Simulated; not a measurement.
## CdGa2O2: competing structures

Level of theory: DFT PBE, scalar-relativistic, plane waves, PAW. Settings: cutoff 420 eV, Γ-centred meshes spaced at most about 0.3 Å⁻¹, and about 0.25 Å⁻¹ or finer for metals (2π included), Gaussian smearing. No spin polarisation.

Formation energies are uncorrected and refer to the elements' standard structures at the same level (O₂ as a molecule).

All energies are static (0 K, no zero-point motion). The comparison covers the computed candidates alone. The k mesh leaves some 4 meV/atom of noise in the energy of each metallic cell. No dispersion correction is applied, so the spacing and binding between layers, chains or molecules are poorly described (P-3m1, P6_3/mmc), and this can change margins and order among such cells. Kohn–Sham gaps at this level usually fall short of measured ones.

Invented guesses were relaxed alike, and ends that match in structure were merged. ΔE counts from the first row. Coordination counts O atoms around Cd and Ga (those within 1.25 times the shortest such distance or 1.15 times the sum of covalent radii, 1.27 where that leaves under three; a plus sign parts nearer from farther groups; the shortest distance is added where it exceeds 1.18 times the sum of covalent radii). The ends were matched against large subsets of the Crystallography Open Database and the Materials Project, so a missing match doesn't prove that a structure is unreported.

| # | reached from | type and space group | atoms | Å³/atom | coordination | ΔE (meV/atom) | gap on mesh (eV) | in databases |
| --- | --- | --- | --- | --- | --- | --- | --- | --- |
| 1 | Bi2TeO2 type (P1), changed on relaxing | P-1 (No. 2) | 5 | 18.3 | Cd 6+6 from 3.8 Å, Ga 4 | 0 | 0.22 | no match |
| 2 | Gd2SO2 type (P-3m1) | P-3m1 (No. 164) | 5 | 15.6 | Cd 6 from 3.7 Å, Ga 3 | 59 | 0.00 | no match |
| 3 | EuIn2P2 type (P6_3/mmc) | P6_3/mmc (No. 194) | 10 | 17.4 | Cd 6 from 3.7 Å, Ga 3 | 62 | 0.00 | no match |

The lowest: Space group P-1 (No. 2), triclinic, a = 3.289 Å, b = 4.071 Å, c = 7.104 Å, α = 74.7°, β = 86.2°, γ = 90.0°. Around Cd lie 2 Ga at 2.62 Å; Ga has 2 O at 1.96–1.98 Å, 2 O at 2.13–2.14 Å and 1 Cd at 2.62 Å; O is surrounded by 2 Ga at 1.96–1.98 Å and 2 Ga at 2.13–2.14 Å. Its energy over the elements is −1.068 eV/atom. A negative formation energy is needed for stability but isn't enough: competing phases decide. An observed structure of this formula, if there is one, may be missing.

```
CELL_PARAMETERS angstrom
3.28887 0.00000 0.00000
0.00064 4.07075 0.00000
0.47198 1.87024 6.83748
ATOMIC_POSITIONS crystal
Cd 0.00000 0.00000 0.00000
Ga 0.76681 0.80701 0.37352
Ga 0.23319 0.19299 0.62648
O 0.75246 0.26561 0.46688
O 0.24754 0.73439 0.53312
```

The second: Space group P-3m1 (No. 164), trigonal, a = 3.105 Å, c = 9.365 Å. Cd has 6 Ga at 3.04 Å and 6 Cd at 3.10 Å; around Ga lie 3 O at 1.94 Å and 3 Cd at 3.04 Å; O is surrounded by 3 Ga at 1.94 Å. Counting O atoms around Cd and Ga, the first has Cd 6+6 from 3.8 Å, Ga 4 and the second has Cd 6 from 3.7 Å, Ga 3. Cells relaxed within their symmetry can be saddle points.

```
Cd Ga O
1.0
     3.10490    0.00000    0.00000
    -1.55245    2.68892    0.00000
     0.00000    0.00000    9.36513
Cd Ga O
1 2 2
Direct
  0.00000 0.00000 0.00000
  0.66667 0.33333 0.73848
  0.33333 0.66667 0.26152
  0.33333 0.66667 0.65847
  0.66667 0.33333 0.34153
```

Some types were kept out of the candidates beforehand, so the set may lack a known form.
